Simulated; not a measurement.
An input:

```yaml
crystal:
  lattice:
    - [3.9995049241, 0.0, 0.0]
    - [-1.9997524621, 3.4636728668, 0.0]
    - [0.0, 0.0, 2.4602926257]
  atoms:
    - { symbol: Co, position: [1.0, 0.0, 0.0], spin: 1.73 }
    - { symbol: Co, position: [0.3333333333, 0.6666666667, 0.5], spin: 1.782 }
    - { symbol: Co, position: [0.6666666667, 0.3333333333, 0.5], spin: 1.782 }
hamiltonian:
  xc: rpbe
  pseudopotentials:
    kind: paw
    paw:
      Co: "pseudopotentials/Co.paw"
basis:
  ecutwfc: 420
  fft_grid_basis: typed
kpoints:
  mp_grid: { grid: [10, 10, 14], shift: [0, 0, 0] }
magnetization:
  spin_polarized: true
scf:
  occupations: { method: fermi_dirac, width: 0.05 }
  lower_state_search: "off"
output:
  stress: true
  write_density: true
  write_potential: true
  elf: true
  volumetric_format: npy
```

Terminal output

```
Engine: dft, aarch64-unknown-linux-gnu
Pseudopotentials: kind: paw
Pseudopotential: Co, paw, valence charge 17, recommended cutoff 420 eV (normal) 
Functional definition: RPBE
  parameter kappa = 0.804
  parameter beta = 0.06672455060314922
  exchange = rpbe_x(kappa = kappa, mu = beta*pi^2/3)
  correlation = pbe_c(beta = beta)
Crystal: 3 atoms, lattice volume = 34.082 Å³
Basis set: ecut = 420 eV, 669 PW (Γ)
Bands: 34, of which v1, the nominal top of the filled ones, is band 26 counted from 1 (25 counted from 0)
Symmetry: 24 space group operations
Space group: P6/mmm (ITA 191), of the structure as read, at distance tolerance 3.2e-5 Å
Magnetic group: BNS 191.233 (UNI 1463), of the structure as read, at distance tolerance 3.2e-5 Å
k-points: 112 of 1400
Non-local potential: Co, projectors of the file, l = 0: 3, l = 1: 2, l = 2: 3, l = 3: 1
PAW form: soft (Blöchl's): semilocal exchange-correlation on the pseudo side does not see the compensation charge
PAW frozen core: Co, regenerated for the run's functional, and the local potential with it (the file was generated under x = pbe(κ = 0.804, μ = 0.2195149727645171), c = pbe(β = 0.06672455060314922))
PAW one-centre angular grid: Co, 590 points (default); XC on 64 Gauss nodes
Initial density: superposition of atomic densities (chi_scale 0.1, normalization cell)
Starting moments: Σ|m| = 5.294 μB on 3 of 3 sites
Initial wavefunctions: pseudopotential atomic-orbital guess
Functional: x = rpbe, c = pbe(β = 0.06672455060314922)
iter 1 solved again at ethr=5.11e-4 eV; its pass at ethr=3.10e-3 eV (dr2=2.61e-1 eV) is discarded
SCF iter   1: F=—  HF=-15392.597670 eV  |F-HF|=—  |Δ(HF+E_count)|=         —  Δρ=5.02e-2 (↑2.32e-2 ↓5.02e-2)  dr2=2.61e-1  dr2_m=3.82e-1  M=4.960 μB ∫|m|=5.065 μB  β_m=1.00  ethr=5.11e-4  ⟨swp⟩=1.0  Hψ=35185  notcnv=0
SCF iter   2: F=—  HF=-15392.685057 eV  |F-HF|=—  |Δ(HF+E_count)|=   8.74e-2  Δρ=3.85e-2 (↑8.62e-3 ↓3.85e-2)  dr2=4.58e-1  dr2_m=1.04e-1  M=4.940 μB ∫|m|=5.288 μB  β_m=0.30  ethr=5.11e-4  ⟨swp⟩=2.7  Hψ=13771  notcnv=0
SCF iter   3: F=—  HF=-15392.840017 eV  |F-HF|=—  |Δ(HF+E_count)|=   1.55e-1  Δρ=5.91e-2 (↑1.92e-2 ↓5.91e-2)  dr2=1.79e0  dr2_m=1.52e-1  M=4.907 μB ∫|m|=5.301 μB  β_m=0.30  ethr=5.11e-4  ⟨swp⟩=2.3  Hψ=11584  notcnv=0  defer=168
SCF iter   4: F=—  HF=-15392.821454 eV  |F-HF|=—  |Δ(HF+E_count)|=   1.86e-2  Δρ=1.22e-2 (↑9.96e-3 ↓1.22e-2)  dr2=9.23e-3  dr2_m=3.53e-2  M=4.972 μB ∫|m|=5.385 μB  β_m=1.00  ethr=5.11e-4  ⟨swp⟩=2.0  Hψ=9799  notcnv=0  defer=276
SCF iter   5: F=—  HF=-15392.833410 eV  |F-HF|=—  |Δ(HF+E_count)|=   1.20e-2  Δρ=9.56e-3 (↑4.38e-3 ↓9.56e-3)  dr2=2.85e-2  dr2_m=8.67e-3  M=4.981 μB ∫|m|=5.451 μB  β_m=0.30  ethr=1.81e-5  ⟨swp⟩=2.0  Hψ=14095  notcnv=0  defer=273
...
SCF iter  14: F=—  HF=-15392.894551 eV  |F-HF|=—  |Δ(HF+E_count)|=   7.45e-5  Δρ=4.60e-4 (↑4.45e-5 ↓4.60e-4)  dr2=4.36e-5  dr2_m=1.56e-5  M=5.050 μB ∫|m|=5.587 μB  β_m=0.29  ethr=1.48e-7  ⟨swp⟩=2.0  Hψ=13258  notcnv=0  defer=273
SCF iter  15: F=—  HF=-15392.894548 eV  |F-HF|=—  |Δ(HF+E_count)|=   3.21e-6  Δρ=1.05e-4 (↑2.01e-5 ↓1.05e-4)  dr2=1.79e-6  dr2_m=1.07e-6  M=5.050 μB ∫|m|=5.588 μB  β_m=0.65  ethr=8.56e-8  ⟨swp⟩=2.2  Hψ=10011  notcnv=0  defer=273
SCF iter  16: F=—  HF=-15392.894548 eV  |F-HF|=—  |Δ(HF+E_count)|=   4.20e-7  Δρ=8.53e-5 (↑1.82e-5 ↓8.53e-5)  dr2=2.74e-6  dr2_m=4.83e-7  M=5.050 μB ∫|m|=5.588 μB  β_m=0.65  ethr=3.51e-9  ⟨swp⟩=2.1  Hψ=10997  notcnv=0  defer=273
SCF iter  17: F=—  HF=-15392.894548 eV  |F-HF|=—  |Δ(HF+E_count)|=   2.54e-8  Δρ=3.09e-5 (↑6.53e-6 ↓3.09e-5)  dr2=4.08e-7  dr2_m=4.72e-8  M=5.049 μB ∫|m|=5.588 μB  β_m=0.66  ethr=3.51e-9  ⟨swp⟩=1.0  Hψ=7343  notcnv=0  defer=273
SCF iter  18: F=-15392.894548 eV  HF=-15392.894548 eV  |F-HF|=8.24e-10  |Δ(HF+E_count)|=   1.46e-8  Δρ=2.08e-6 (↑6.42e-7 ↓2.08e-6)  dr2=1.24e-9  dr2_m=3.20e-10  M=5.049 μB ∫|m|=5.588 μB  ethr=1.96e-10  ⟨swp⟩=9.5  Hψ=45266  notcnv=0
SCF 1 converged in 18 iterations: F = -15392.894548 eV  dr2 = 1.24e-9
SCF converged after 18 iterations
Magnetization: 5.0495 μB (28.0247 up, 22.9753 down)
Absolute magnetization: 5.5895 μB (∫|ρ↑−ρ↓|, with the PAW one-centre terms)
Spin contamination: 0.1008 ħ² per cell (⟨S²⟩ above its minimum at these occupations)
Per-site moments (μB) at R_I (Å): [(1.7375231747765008, 1.01487070810125), (1.7795946901890358, 0.9525100383743385), (1.7795946901890352, 0.9525100383743385)]
Free energy (F): -15392.894548 eV
Harris-Foulkes:  -15392.894548 eV  (|F-HF|=8.24e-10)
Internal energy: -15392.875625 eV  (E = F + TS)
E sigma→0 (E₀):  -15392.885087 eV
Entropy (-TS):   -0.018923 eV (-6.308 meV/atom)
Fermi energy:    17.932688 eV
--- Per-component energies (eV) ---
  E_band       = -776.191761
  E_kinetic    = 1357.183635
  E_local      = -8721.200777  (includes V_loc(G=0)·N_el)
  E_nonlocal   = 1362.393650
  E_hartree    = 3652.443433
  E_xc         = -476.200042
  E_vxc        = -613.415084  (∫ρ·V_xc dr)
  E_paw        = -4561.208251  (= ΣΔE_a)
  E_vpaw       = -1466.041508  (= ΣTr[D̂ρ^β])
  E_aug_tail   = 0.000315  (compensation charges beyond the density's cutoff)
  E_ewald      = -8006.148629
  E_core_change = -0.138959  (= ΣΔE_core)
  E_smearing   = -0.018923  (= −TS)
  E_closure    = 0.000000  (closes the sum)
  Σ components = -15392.894548   (vs F -15392.894548, Δ=0.00e0)
--- Stress (GPa, compression-positive) ---
        0.002726       0.000000       0.000000
        0.000000       0.002726       0.000000
        0.000000       0.000000       0.680083
  P = ⅓ Tr σ = 0.2285 GPa (2.285 kbar)
--- Band table (eV; the first three rows and the last of 224) ---
  k-point 0 ↑: bands = ["-78.4693", "-78.3993", "-78.2508", "-41.7354", "-41.7354", "-41.5597", "-41.5427", "-41.5427", "-41.5080", "-41.3933", "-41.3933", "-41.3266", "9.0955", "13.3151", "14.4910", "14.4910", "14.5417", "14.5417", "14.7332", "15.0991", "15.5158", "15.5158", "15.7606", "15.7606", "15.9685", "15.9685", "17.0673", "17.0673", "23.9968", "23.9968", "23.9998", "23.9998", "26.4220", "26.4917"]
  k-point 1 ↑: bands = ["-78.4682", "-78.3982", "-78.2498", "-41.7344", "-41.7344", "-41.5689", "-41.5404", "-41.5404", "-41.5168", "-41.3940", "-41.3940", "-41.3360", "9.2325", "13.3922", "14.4151", "14.4151", "14.4903", "14.4903", "14.8541", "15.1783", "15.4188", "15.4188", "15.9057", "15.9057", "15.9539", "15.9539", "17.0481", "17.0481", "24.1260", "24.1260", "24.1506", "24.1506", "26.4635", "26.5204"]
  k-point 2 ↑: bands = ["-78.4651", "-78.3955", "-78.2473", "-41.7316", "-41.7316", "-41.5947", "-41.5414", "-41.5336", "-41.5336", "-41.3960", "-41.3960", "-41.3624", "9.6356", "13.6046", "14.2059", "14.2059", "14.3520", "14.3520", "15.2016", "15.3330", "15.3330", "15.4132", "15.9003", "15.9003", "16.1258", "16.1258", "17.0079", "17.0079", "24.5020", "24.5020", "24.5880", "24.5880", "26.5673", "26.6059"]
  k-point 111 ↓: bands = ["-76.2396", "-76.2306", "-76.1151", "-39.6590", "-39.5711", "-39.5585", "-39.5003", "-39.4686", "-39.4311", "-39.3273", "-39.3254", "-39.3211", "14.0412", "14.7548", "15.2352", "15.3245", "15.3753", "15.5043", "16.5178", "16.9911", "17.1934", "17.2526", "18.0840", "18.8580", "19.0779", "19.1123", "19.2631", "19.7845", "21.5494", "22.6694", "24.5727", "24.7976", "25.8185", "32.9983"]
```

Launched by

```sh
dft run input.yaml --threads 2 --pin off --max-ram 5120MiB --backend cpu --events-out ev --progress --plain --runs-dir out
```

On 2 threads of Arm Neoverse V1 (shared host) this took about 15 s of wall time and 30 s of CPU time.
